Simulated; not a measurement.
This TiGe₂ structure is the end of a relaxation. The cell was found from a structure generator's guess, not taken from experiment.

Theory: DFT PBE, scalar-relativistic, plane waves, PAW. Cutoff 420 eV, Γ-centred mesh, Gaussian smearing, no spin polarisation.

```
Ti Ge
1.0
     4.65408    0.00000    0.00000
    -2.32704    4.03055    0.00000
     0.00000    0.00000    2.67986
Ti Ge
1 2
Direct
  0.00000 0.00000 0.50000
  0.66667 0.33333 0.00000
  0.33333 0.66667 0.00000
```

Formation energies are uncorrected and refer to the elements' standard structures at the same level.

Task: What space group does it have?

Result: P6/mmm (No. 191). Conventional cell: a = 4.654 Å, c = 2.680 Å. Around Ti lie 2 Ti at 2.68 Å and 12 Ge at 3.00 Å; Ge is surrounded by 5 Ge at 2.68–2.69 Å and 6 Ti at 3.00 Å.

Task: What is its formation energy per atom?

Result: −0.09 eV/atom.

Task: Is it a metal?

Result: Yes, bands cross the Fermi level on the 12×12×18 mesh.

The last run used a 12×12×18 mesh (in the run's order of axes) for its 3-atom cell and Gaussian smearing of 0.10 eV. A structure relaxed within its symmetry needn't be a true minimum. Another cell of TiGe2 relaxed alike, in P4/mmm, lies 227 meV/atom lower, so this cell isn't the stable form at this level.

Wall times with 3 atoms in the input, where recorded: PBE single point (2 runs), 2.3 to 10 s each; PBE cell relaxation (4 runs), 12 to 66 s each. They ran on one thread of Arm Neoverse V1. This isn't a like-for-like benchmark. The hosts were shared, so the times are rough. The program was a development build.
